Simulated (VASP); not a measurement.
# Ta4N3 in VASP: work function with PBEsol+D3(BJ)

Aim: the work function of Ta4N3 with PBEsol+D3(BJ).

Everything below comes from runs of VASP 6.6.1. Logs are shortened: lines on timing, memory, paths and dates and some standing lists are left out, and cuts for length are marked.

## 1. The structure

The cell holds a slab with vacuum, 7 atoms: a = 2.909 Å, b = 2.909 Å, c = 30.398 Å, α = 90.00°, β = 90.00°, γ = 120.00°.

The cell was built by a generator and needn't be a form met in nature.

## 2. Work function, PBEsol+D3(BJ)

INCAR

```
PREC     = Accurate       # precision mode
ENCUT    = 520            # plane-wave cutoff, eV
EDIFF    = 1E-6           # SCF threshold, eV
ISMEAR   = 1              # smearing method
SIGMA    = 0.1            # smearing width, eV
LREAL    = F              # projectors in reciprocal space
LASPH    = T              # aspherical terms in the spheres
NELM     = 80             # most SCF steps
ALGO     = Normal         # electronic algorithm
ISIF     = 2              # what is computed and relaxed
LWAVE    = F              # write WAVECAR
LCHARG   = T              # write CHGCAR
LDIPOL   = T            
IDIPOL   = 3            
DIPOL    = 0.5 0.5 0.500
GGA      = PS             # functional
IVDW     = 12             # dispersion correction
LVHAR    = T            
LVACPOTAV= T            
KPAR     = 2
```

KPOINTS

```
Automatic mesh
0
Gamma
  13 13 1
```

POSCAR

```
Ta4N3                                   
1.0
    2.9092759800      0.0000000000      0.0000000000
   -1.4546379900      2.5195068800      0.0000000000
    0.0000000000      0.0000000000     30.3978581400
  Ta              N             
     4     3
Selective dynamics
Direct
     0.0000000000000000    0.0000000000000000    0.3593798799999988   F   F   F
     0.0000000000000000    0.0000000000000000    0.4533391504536318   T   T   T
     0.0000000000000000    1.0000000000000000    0.5477414488100268   T   T   T
     0.0000000000000000    1.0000000000000000    0.6417152611834164   T   T   T
     0.3333330000000032    0.6666669999999968    0.4070095133087712   T   T   T
     0.3333330000000032    0.6666669999999968    0.5005350399327814   T   T   T
     0.3333330000000032    0.6666669999999968    0.5940871615409200   T   T   T
```

Potentials or basis: VASP PAW PBE potentials, release 64 (Ta_pv, N).

Command:

```sh
$ cat potpaw_PBE.64/Ta_pv/POTCAR potpaw_PBE.64/N/POTCAR > POTCAR
$ mpirun -np 2 vasp_std > vasp.out
```

OUTCAR:

```text
PREC = Accurate
   ENCUT = 520
   EDIFF = 1E-6
   ISMEAR = 1
   LREAL = F
   LASPH = T
   NELM = 80
   ISIF = 2
   GGA = PS
   IVDW = 12
 IVDW          = 12

 ion  position               nearest neighbor table
   1  0.000  0.000  0.359-   5 2.22   5 2.22   5 2.22   2 2.86
   2  0.000  0.000  0.453-   5 2.19   5 2.19   5 2.19   6 2.21   6 2.21   6 2.21   1 2.86   3 2.87

   3  0.000  0.000  0.548-   7 2.19   7 2.19   7 2.19   6 2.21   6 2.21   6 2.21   4 2.86   2 2.87

   4  0.000  0.000  0.642-   7 2.22   7 2.22   7 2.22   3 2.86
   5  0.333  0.667  0.407-   2 2.19   2 2.19   2 2.19   1 2.22   1 2.22   1 2.22
   6  0.333  0.667  0.501-   2 2.21   2 2.21   2 2.21   3 2.21   3 2.21   3 2.21
   7  0.333  0.667  0.594-   3 2.19   3 2.19   3 2.19   4 2.22   4 2.22   4 2.22

  LATTYP: Found a hexagonal cell.
 ALAT       =     2.9092759800
 C/A-ratio  =    10.4485990153

  Lattice vectors:

 A1 = (   2.9092759800,   0.0000000000,   0.0000000000)
 A2 = (  -1.4546379900,   2.5195068800,   0.0000000000)
 A3 = (   0.0000000000,   0.0000000000,  30.3978581400)

Analysis of symmetry for initial positions (statically):
=====================================================================
 Subroutine PRICEL returns:
 Original cell was already a primitive cell.

 Routine SETGRP: Setting up the symmetry group for a
 hexagonal supercell.

 Subroutine GETGRP returns: Found  6 space group operations
 (whereof  6 operations were pure point group operations)
 out of a pool of 24 trial point group operations.

The static configuration has the point symmetry C_3v.

Analysis of symmetry for dynamics (positions and initial velocities):
=====================================================================
 Subroutine PRICEL returns:
 Original cell was already a primitive cell.

 Routine SETGRP: Setting up the symmetry group for a
 hexagonal supercell.

 Subroutine GETGRP returns: Found  6 space group operations
 (whereof  6 operations were pure point group operations)
 out of a pool of 24 trial point group operations.

The dynamic configuration has the point symmetry C_3v.

Analysis of constrained symmetry for selective dynamics:
=====================================================================
 Subroutine PRICEL returns:
 Original cell was already a primitive cell.

 Routine SETGRP: Setting up the symmetry group for a
 hexagonal supercell.

 Subroutine GETGRP returns: Found  6 space group operations
 (whereof  6 operations were pure point group operations)
 out of a pool of 24 trial point group operations.

The constrained configuration has the point symmetry C_3v.

 Subroutine INISYM returns: Found  6 space group operations
 (whereof  6 operations are pure point group operations),
 and found     1 'primitive' translations

----------------------------------------------------------------------------------------

                                     Primitive cell

  volume of cell :     222.8145

  direct lattice vectors                    reciprocal lattice vectors
     2.909275980  0.000000000  0.000000000     0.343728133  0.198451532  0.000000000
    -1.454637990  2.519506880  0.000000000     0.000000000  0.396903064  0.000000000
     0.000000000  0.000000000 30.397858140     0.000000000  0.000000000  0.032897055

  length of vectors
     2.909275980  2.909275958 30.397858140     0.396903061  0.396903064  0.032897055

  position of ions in fractional coordinates (direct lattice)
     0.000000000  0.000000000  0.359379880
     0.000000000  0.000000000  0.453339150
     0.000000000  0.000000000  0.547741449
     0.000000000  0.000000000  0.641715261
     0.333333000  0.666667000  0.407009513
     0.333333000  0.666667000  0.500535040
     0.333333000  0.666667000  0.594087162

  ion indices of the primitive-cell ions
   primitive index   ion index
                 1           1
                 2           2
                 3           3
                 4           4
                 5           5
                 6           6
                 7           7

----------------------------------------------------------------------------------------

 KPOINTS: Automatic mesh

Automatic generation of k-mesh.
 Grid dimensions read from file:
 generate k-points for:   13   13    1

 Generating k-lattice:

  Cartesian coordinates                     Fractional coordinates (reciprocal lattice)
     0.026440626  0.015265502  0.000000000     0.076923077  0.000000000  0.000000000
     0.000000000  0.030531005  0.000000000     0.000000000  0.076923077  0.000000000
     0.000000000  0.000000000  0.032897055     0.000000000  0.000000000  1.000000000

  Length of vectors
     0.030531005  0.030531005  0.032897055

  Shift w.r.t. Gamma in fractional coordinates (k-lattice)
     0.000000000  0.000000000  0.000000000

 Subroutine IBZKPT returns following result:
 ===========================================

 Found     21 irreducible k-points:

 Following reciprocal coordinates:
            Coordinates               Weight
  0.000000  0.000000  0.000000      1.000000
  0.076923 -0.000000  0.000000      6.000000
  0.153846  0.000000  0.000000      6.000000
  0.230769 -0.000000  0.000000      6.000000
  0.307692  0.000000  0.000000      6.000000
  0.384615  0.000000  0.000000      6.000000
[... 13 lines left out ...]
  0.384615  0.230769  0.000000      6.000000
  0.307692  0.307692  0.000000      6.000000
   k-points           NKPTS =     21   k-points in BZ     NKDIM =     21   number of bands    NBANDS=     35
   number of dos      NEDOS =    301   number of ions     NIONS =      7
   total plane-waves  NPLWV = 138240
   dimension x,y,z NGX =    24 NGY =   24 NGZ =  240
   dimension x,y,z NGXF=    48 NGYF=   48 NGZF=  480
   ions per type =               4   3
   NGX,Y,Z   is equivalent  to a cutoff of  13.71, 13.71, 13.13 a.u.
   NGXF,Y,Z  is equivalent  to a cutoff of  27.43, 27.43, 26.25 a.u.
 SYSTEM =  unknown system
   PREC   = accura    normal or accurate (medium, high low for compatibility)
   ISTART =      0    job   : 0-new  1-cont  2-samecut
   ICHARG =      2    charge: 1-file 2-atom 10-const
   ISPIN  =      1    spin polarized calculation?
   LNONCOLLINEAR =      F non collinear calculations
   LSORBIT =      F    spin-orbit coupling
   LASPH  =      T    aspherical Exc in radial PAW
   ENCUT  =  520.0 eV  38.22 Ry    6.18 a.u.   5.41  5.41 56.52*2*pi/ulx,y,z
   NELM   =     80;   NELMIN=  2; NELMDL= -5     # of ELM steps
   EDIFF  = 0.1E-05   stopping-criterion for ELM
   LREAL  =      F    real-space projection
   EDIFFG = 0.1E-04   stopping-criterion for IOM
   NSW    =      0    number of steps for IOM
   IBRION =     -1    ionic relax: 0-MD 1-quasi-New 2-CG
   NFREE  =      0    steps in history (QN), initial steepest desc. (CG)
   ISIF   =      2    stress and relaxation
   ISYM   =      2    0-nonsym 1-usesym 2-fastsym
   POTIM  = 0.5000    time-step for ionic-motion
   TEBEG  =    0.0;   TEEND  =   0.0 temperature during run
   PSTRESS=    0.0 pullay stress
   NELECT =      59.0000    total number of electrons
   NUPDOWN=      -1.0000    fix difference up-down
   EMIN   =  10.00;   EMAX   =-10.00  energy-range for DOS
   EFERMI =   0.00;   METHOD = LEGACY
   ISMEAR =     1;   SIGMA  =   0.10  broadening in eV -4-tet -1-fermi 0-gaus
   EFERMI_NEDOS =   21; number of points for ismear=-14 and -15
   IALGO  =     38    algorithm
   IMIX   =      4    mixing-type and parameters
     AMIX     =   0.40;   BMIX     =  1.00
     AMIX_MAG =   1.60;   BMIX_MAG =  1.00
  volume/ion in A,a.u.               =      31.83       214.80
  Fermi-wavevector in a.u.,A,eV,Ry     =   1.051262  1.986597 15.036507  1.105152
  Thomas-Fermi vector in A             =   2.186298
   LORBIT       =      0    0 simple, 1 ext, 2 COOP (PROOUT), +10 PAW based schemes
   GGA     = PS    functional components
   LHFCALC =     F    Hartree Fock is set to
   AEXX    =    0.0000 exact exchange contribution
   IVDW    =    12    specifies the selected vdW correction
   LEPSILON=     F    determine dielectric tensor
   LRPA    =     F    only Hartree local field effects (RPA)
 non-spin polarized calculation
 Methfessel and Paxton  Order N= 1 SIGMA  =   0.10
  energy-cutoff  :      520.00
  volume of cell :      222.81
 maximum number of plane-waves:      6125
 NGX is ok and might be reduce to    24
   NGX = 11   NGY = 11   NGZ =113

 dipolmoment           0.000000      0.000000     -0.000002 electrons x Angstroem

 number of electron      59.0000003 magnetization

 dipolmoment           0.000000      0.000000      0.000004 electrons x Angstroem

 Free energy of the ion-electron system (eV)
  ---------------------------------------------------
  ext. energy  EPLUGINS =         0.00000000
  ---------------------------------------------------
  free energy    TOTEN  =       -80.84538596 eV

  energy without entropy =      -80.84646289  energy(sigma->0) =      -80.84574494

 E-fermi :  -0.3996     XC(G=0):  -5.5957

 val. band max:       -0.4056022148   @ k =   0.0769  -0.0000   0.0000
 cond. band min:      -0.3706751834   @ k =   0.3846   0.2308   0.0000
 fundamental gap:      0.0349270314
 Fermi energy:        -0.3996195172

 k-point     1 :       0.0000    0.0000    0.0000
  band No.  band energies     occupation
      1     -35.8703      2.00000
      2     -35.5089      2.00000
      3     -35.1065      2.00000
      4     -34.9726      2.00000
      5     -34.7198      2.00000
      6     -34.7198      2.00000
[... 27 lines left out ...]
     34       0.8551     -0.00000
     35       0.8551     -0.00000

 k-point     2 :       0.0769   -0.0000    0.0000
  band No.  band energies     occupation
      1     -35.8548      2.00000
      2     -35.4964      2.00000
      3     -35.0974      2.00000
      4     -34.9639      2.00000
      5     -34.7900      2.00000
      6     -34.7435      2.00000
[... 27 lines left out ...]
     34       0.7371     -0.00000
     35       0.9310     -0.00000
[... 682 lines left out ...]
     34       2.3865      0.00000
     35       2.9631      0.00000

 k-point    21 :       0.3077    0.3077    0.0000
  band No.  band energies     occupation
      1     -35.6070      2.00000
      2     -35.5567      2.00000
      3     -35.5225      2.00000
      4     -35.4045      2.00000
      5     -35.3356      2.00000
      6     -35.2502      2.00000
[... 27 lines left out ...]
     34       2.0745      0.00000
     35       2.9467      0.00000

------------------------ aborting loop because EDIFF is reached ----------------------------------------

 Edisp (eV)   -2.65628

 E8    (eV) :    -1.8944

  FORCE on cell =-STRESS in cart. coord.  units (eV):
  Direction    XX          YY          ZZ          XY          YZ          ZX
  --------------------------------------------------------------------------------------
  -------------------------------------------------------------------------------------
  Total      -4.17992    -4.17992    -0.05153     0.00000     0.00000     0.00000
  in kB     -30.05629   -30.05629    -0.37057     0.00000     0.00000     0.00000
  external pressure =      -20.16 kB  Pullay stress =        0.00 kB

 VOLUME and BASIS-vectors are now :
 -----------------------------------------------------------------------------
  energy-cutoff  :      520.00
  volume of cell :      222.81
      direct lattice vectors                 reciprocal lattice vectors
     2.909275980  0.000000000  0.000000000     0.343728133  0.198451532  0.000000000
    -1.454637990  2.519506880  0.000000000     0.000000000  0.396903064  0.000000000
     0.000000000  0.000000000 30.397858140     0.000000000  0.000000000  0.032897055

 POSITION                                       TOTAL-FORCE (eV/Angst)
 -----------------------------------------------------------------------------------
      0.00000      0.00000     10.92438        -0.000000     -0.000000     -0.005288
      0.00000      0.00000     13.78054        -0.000000     -0.000000      0.012686
      0.00000      0.00000     16.65017        -0.000000     -0.000000     -0.007293
      0.00000      0.00000     19.50677        -0.000000     -0.000000      0.001725
     -0.00000      1.67967     12.37222         0.000000      0.000000     -0.005972
     -0.00000      1.67967     15.21519         0.000000     -0.000000      0.003384
     -0.00000      1.67967     18.05898         0.000000     -0.000000      0.000758
 -----------------------------------------------------------------------------------
    total drift:                                0.002732     -0.001576     -0.000479

  FREE ENERGIE OF THE ION-ELECTRON SYSTEM (eV)
  ---------------------------------------------------
  free  energy   TOTEN  =       -83.5016648070 eV

  energy  without entropy=      -83.5027417350  energy(sigma->0) =      -83.50202378

 vacuum level on the upper side and lower side of the slab         4.744         4.744
```

It took 3.1 min on 2 MPI ranks of Intel Xeon Platinum 8488C (Sapphire Rapids), shared host; peak memory 0.44 GiB.

What came out:

| Item | Value |
| --- | --- |
| Free energy | -83.5017 eV |
| Largest force | 0.013 eV/Å |
| Band gap on the k mesh | none (metal or under the smearing width) |
| Dispersion energy per atom | -0.379 eV |
| Work function of the upper face | 5.14 eV |
| Work function of the lower face | 5.14 eV |

Forces on the atoms (eV/Å):
```
Ta   0.000  0.000 -0.005
Ta   0.000  0.000  0.013
Ta   0.000  0.000 -0.007
Ta   0.000  0.000  0.002
N    0.000  0.000 -0.006
N    0.000  0.000  0.003
N    0.000  0.000  0.001
```

Levels at points of the mesh, in eV from the Fermi level:
| k point | band 27 | band 28 | band 29 | band 30 | band 31 | band 32 | band 33 | band 34 |
| --- | --- | --- | --- | --- | --- | --- | --- | --- |
| (0.00, 0.00, 0.00) | -1.16 | -0.97 | 0.24 | 0.24 | 0.48 | 0.62 | 0.62 | 1.25 |

Caveat: the PAW data sets were made with another functional, which shifts forces and pressure a little.
